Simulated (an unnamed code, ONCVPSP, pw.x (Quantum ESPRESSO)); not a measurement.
## pw.x on bcc Pa: one setting changed

Potential: optimised norm-conserving Vanderbilt (ONCV), ONCVPSP 4.0.1.1 (patched build), PBE; core [Xe] 4f14 5d10, reference 5f2 6s2 6p6 6d1 7s2; waves: 6s+7s: rc 2.75 bohr, ncon 4, nbas 8, qcut 4.4 1/bohr, 2 projectors; 6p: rc 2.60 bohr, ncon 4, nbas 9, qcut 5.9 1/bohr, 2 projectors, debl 2.9 Ha; 6d: rc 3.55 bohr, ncon 4, nbas 9, qcut 3.4 1/bohr, 2 projectors, debl 0.7 Ha; 5f: rc 1.90 bohr, ncon 3, nbas 8, qcut 7.9 1/bohr, 2 projectors, debl 1.3 Ha; local part: polynomial inside 1.20 bohr (lpopt 3, dvloc0 6 Ha); core correction: Teter function, fcfact 2, rcfact 1.75.

The reference run (k-mesh 13³, cutoffs 70/280 Ry, Fermi–Dirac 0.01 Ry, mixing_beta 0.4, conv_thr 1e-9, no spin) gives -0.53 GPa at 25.207 Å³/atom, where all-electron LAPW gives -0.78 GPa. This run, with its own iteration cap, changes degauss to 0, a wrong or extreme entry chosen on purpose.

```
&control
  calculation='scf', prefix='x', pseudo_dir='./', outdir='./tmp', tstress=.true., disk_io='none'
/
&system
  ibrav=0, nat=1, ntyp=1, ecutwfc=70, ecutrho=280, nbnd=14,
  occupations='smearing', smearing='fd', degauss=0
/
&electrons
  conv_thr=1e-09, mixing_beta=0.4, electron_maxstep=70
/
ATOMIC_SPECIES
Pa 1.0 Pa.UPF
CELL_PARAMETERS angstrom
  -1.84708575 1.84708575 1.84708575
  1.84708575 -1.84708575 1.84708575
  1.84708575 1.84708575 -1.84708575
ATOMIC_POSITIONS crystal
Pa 0.0000 0.0000 0.0000
K_POINTS automatic
13 13 13 0 0 0
```

```bash
pw.x < Pa.scf.in > Pa.scf.out
```

Question: How does the run end?

Answer: It stops with "set_occupations: smearing requires a value for gaussian broadening (degauss)".

```
Error in routine  set_occupations (1):
      smearing requires a value for gaussian broadening (degauss)
```

One of the runs behind this, made with ONCVPSP, needed 8.4 s of wall time on one thread of Arm Neoverse N1. The command was `oncvpsp.x < Pa.dat > Pa.out`. The host was shared with other jobs. The version of Quantum ESPRESSO was 7.5.
